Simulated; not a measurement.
**AlPdAu: settings compared**

input.yaml:

```yaml
crystal:
  lattice:
    - [-2.068642, 3.385986, 3.523053]
    - [4.137283, 0.0, 0.0]
    - [2.068642, 3.385986, -3.523053]
  atoms:
    - { symbol: Pd, position: [0.5913, 0.5913, 0.4087] }
    - { symbol: Pd, position: [0.2201, 0.7201, 0.7799] }
    - { symbol: Al, position: [0.64643, 0.32323, 0.99997] }
    - { symbol: Al, position: [3.0e-05, 0.32323, 0.35357] }
    - { symbol: Au, position: [0.2028, 0.0, 0.2028] }
    - { symbol: Au, position: [0.7972, 0.0, 0.7972] }
  symmetry: { tolerance: 0.0003 }
kpoints:
  mp_grid: { grid: [5, 5, 5], shift: [0, 0, 0] }
magnetization:
  spin_polarized: false
scf:
  occupations: { method: fermi_dirac }
hamiltonian:
  pseudopotentials: { kind: paw }
  xc: pbe
basis:
  ecutwfc: 420
output:
  forces: true
  stress: true
  eigenvalues: true
relax:
  max_steps: 40
  cell: {}
```

The command:

```bash
dft run input.yaml --threads 1 --pin off --max-ram 2560MiB --backend cpu --events-out ev --progress --plain --runs-dir out
```

Origin of the cell: a known structure type with other elements, at an estimated volume, so it need not be a known compound.

The smearing width isn't typed, so it takes its default of 0.1 eV.

Output of this run (shortened):

```
SCF iter   1: F=—  HF=-41321.005123 eV  Δρ=4.67e-3  dr2=1.80e-2  defer=7
SCF iter   2: F=—  HF=-41321.003945 eV  Δρ=2.44e-3  dr2=5.26e-3  defer=10
SCF iter   3: F=—  HF=-41321.003623 eV  Δρ=4.17e-4  dr2=3.27e-4  defer=10
SCF iter   4: F=—  HF=-41321.003570 eV  Δρ=1.21e-4  dr2=3.60e-5  defer=10
SCF iter   5: F=—  HF=-41321.003560 eV  Δρ=3.61e-5  dr2=2.21e-6  defer=10
SCF iter   6: F=—  HF=-41321.003560 eV  Δρ=9.15e-6  dr2=1.32e-7  defer=10
SCF iter   7: F=-41321.003560 eV  HF=-41321.003560 eV  Δρ=3.31e-6  dr2=1.61e-8
relax step   1: F+E_penalty+E_count = -41321.003560 eV  Δ(F+E_penalty+E_count) = +0.000e0 eV  max|allowed force component| = 2.071e0 eV/Å  Δτ_max = 0.0000 Å  P = +4.717 GPa  Ω = 98.707 Å³  (7 […]
relax step   2: F+E_penalty+E_count = -41321.633308 eV  Δ(F+E_penalty+E_count) = -6.297e-1 eV  max|allowed force component| = 1.178e0 eV/Å  Δτ_max = 0.1951 Å  P = -0.042 GPa  Ω = 100.410 Å³ […]
relax step   3: F+E_penalty+E_count = -41322.017461 eV  Δ(F+E_penalty+E_count) = -3.842e-1 eV  max|allowed force component| = 8.281e-1 eV/Å  Δτ_max = 0.1367 Å  P = +1.543 GPa  Ω = 97.439 Å³ […]
relax step   4: F+E_penalty+E_count = -41322.309752 eV  Δ(F+E_penalty+E_count) = -2.923e-1 eV  max|allowed force component| = 3.360e-1 eV/Å  Δτ_max = 0.1545 Å  P = -0.043 GPa  Ω = 96.655 Å³ […]
relax step   5: F+E_penalty+E_count = -41322.331314 eV  Δ(F+E_penalty+E_count) = -2.156e-2 eV  max|allowed force component| = 1.638e-1 eV/Å  Δτ_max = 0.0845 Å  P = +1.566 GPa  Ω = 95.520 Å³ […]
[… 6 lines left out …]
relax step  12: F+E_penalty+E_count = -41322.529863 eV  Δ(F+E_penalty+E_count) = -1.864e-2 eV  max|allowed force component| = 1.673e-2 eV/Å  Δτ_max = 0.0138 Å  P = +0.305 GPa  Ω = 97.762 Å³ […]
relax step  13: F+E_penalty+E_count = -41322.531415 eV  Δ(F+E_penalty+E_count) = -1.552e-3 eV  max|allowed force component| = 4.801e-2 eV/Å  Δτ_max = 0.0139 Å  P = +0.460 GPa  Ω = 97.795 Å³ […]
relax step  14: F+E_penalty+E_count = -41322.533147 eV  Δ(F+E_penalty+E_count) = -1.732e-3 eV  max|allowed force component| = 9.782e-4 eV/Å  Δτ_max = 0.0066 Å  P = +0.023 GPa  Ω = 98.041 Å³ […]
relax step  15: F+E_penalty+E_count = -41322.533163 eV  Δ(F+E_penalty+E_count) = -1.601e-5 eV  max|allowed force component| = 8.867e-5 eV/Å  Δτ_max = 0.0005 Å  P = +0.008 GPa  Ω = 98.061 Å³ […]
relax step  16: F+E_penalty+E_count = -41322.533494 eV  Δ(F+E_penalty+E_count) = -3.315e-4 eV  max|allowed force component| = 1.652e-4 eV/Å  Δτ_max = 0.0000 Å  P = +0.008 GPa  Ω = 98.061 Å³  stress off target by 1.45e-2 GPa […]
SCF 16 converged in 9 iterations: F = -41322.533494 eV  dr2 = 3.31e-16
basis re-selected at this cell: Δ(F+E_penalty+E_count) = -3.315e-4 eV, ΔP = +0.000 GPa vs the last step (what re-selecting the basis moved, of the pressure what is left beyond the Pulay corre […]
SCF converged after 9 iterations
Free energy (F): -41322.533494 eV
Harris-Foulkes:  -41322.533494 eV  (|F-HF|=0.00e0)
Internal energy: -41322.494539 eV  (E = F + TS)
E sigma→0 (E₀):  -41322.514017 eV
Entropy (-TS):   -0.038955 eV (-6.492 meV/atom)
Fermi energy:    15.834598 eV
--- Per-component energies (eV) ---
  E_band       = -981.051690
  E_kinetic    = 2283.931129
  E_local      = -9321.698443  (includes V_loc(G=0)·N_el)
  E_nonlocal   = 599.368103
  E_hartree    = 3939.922196
  E_xc         = -874.936099
  E_vxc        = -1034.457658  (∫ρ·V_xc dr)
  E_paw        = -27847.489870  (= ΣΔE_a)
  E_vpaw       = -1388.042368  (= ΣTr[D̂ρ^β])
  E_aug_tail   = 0.003157  (compensation charges beyond the density's cutoff)
  E_ewald      = -10101.594712
  E_smearing   = -0.038955  (= −TS)
  Σ components = -41322.533494   (vs F -41322.533494, Δ=0.00e0)
--- Forces (eV/Å), atoms counted from 1 ---
  atom   1  Pd    -0.000000    -0.000000     0.000032
  atom   2  Pd    -0.000000    -0.000000     0.000110
  atom   3  Al    -0.000000    -0.000073     0.000094
  atom   4  Al    -0.000000     0.000073     0.000094
  atom   5  Au     0.000000     0.000089    -0.000165
  atom   6  Au     0.000000    -0.000089    -0.000165
  max |Σ_I F_I| component: 1.50e-9 eV/Å
--- Stress (GPa, compression-positive) ---
        0.000959       0.000000      -0.000000
        0.000000       0.014530       0.000000
       -0.000000       0.000000       0.009301
  P = ⅓ Tr σ = 0.0083 GPa (0.083 kbar)
--- Relaxed structure (14 steps of the walk, 14 accepted, 2 SCFs on fresh bases) ---
  F+E_penalty+E_count = -41322.533494 eV   max|allowed force component| = 1.652e-4 eV/Å   (the final SCF, on the basis selected at the relaxed cell)
  cell:  # Å, volume = 98.0612 Å³
    - [-1.953435, 2.929043, 4.284624]
    - [3.906869, -1.820e-17, 2.772e-7]
    - [1.953435, 2.929043, -4.284624]
  atoms:
    - { symbol: Pd, position: [0.689378, 0.689378, 0.310622] }
    - { symbol: Pd, position: [0.189379, 0.689379, 0.810621] }
    - { symbol: Al, position: [0.547527, 0.297525, 0.952476] }
    - { symbol: Al, position: [0.047524, 0.297525, 0.452473] }
    - { symbol: Au, position: [0.242024, -0.007974, 0.257972] }
    - { symbol: Au, position: [0.742028, -0.007974, 0.757976] }
```

The same input was run again with these changes:

1. `hamiltonian.hubbard` default → { sites: [{ species: Au, l: d, u_eff: 3.0 }], double_counting: fll }; `magnetization` { spin_polarized: false } → { spin_polarized: true } (starts: ferro); typed moments: Pd1 3, Pd2 3, Al3 1, Al4 3, Au5 2, Au6 1
2. `hamiltonian.pseudopotentials` { kind: paw } → { kind: paw, source: jth }; typed moments: none
3. `scf.occupations.method` fermi_dirac → methfessel_paxton; `scf.occupations.width` default → 0.3
4. `scf.occupations.width` default → 0.3; `hamiltonian.hubbard` default → { sites: [{ species: Pd, l: d, u_eff: 3.0 }], double_counting: fll }; `scf.eigensolver.kind` default → davidson

```tsv
run	end	SCF iterations	volume (Å³/atom)	max force component (eV/Å)	moment (μB)	ΔE(σ→0) (meV/atom)
base	converged	107	16.34	0.000	–	0
1	converged	157	16.46	0.001	0.00	–
2	converged	131	16.39	0.000	–	–
3	converged	107	16.34	0.003	–	-0.20
4	converged	126	16.45	0.000	–	–
```

Energies are compared only where functional, datasets, charge and starting cell are the same.

Not properties of the system: run 4 (too coarse or loose: `scf.occupations.width` = 0.3).

Caveats of the base run: no spin-orbit coupling, though heavy elements are present; the k mesh is coarse if the cell is a metal; the relaxation held the start's symmetry, so the end may be a saddle point.

Run 1: a starting moment was lost; the end state was compared with a single point and may differ.
Run 2: the cutoff lies below the datasets' advice.
Run 3: wide smearing.
Run 4: wide smearing.

The base run took 2.9 min on 1 thread of Intel(R) Xeon(R) Platinum 8488C (Sapphire Rapids), on a shared host, peak memory 0.47 GiB, from the program's own first density.
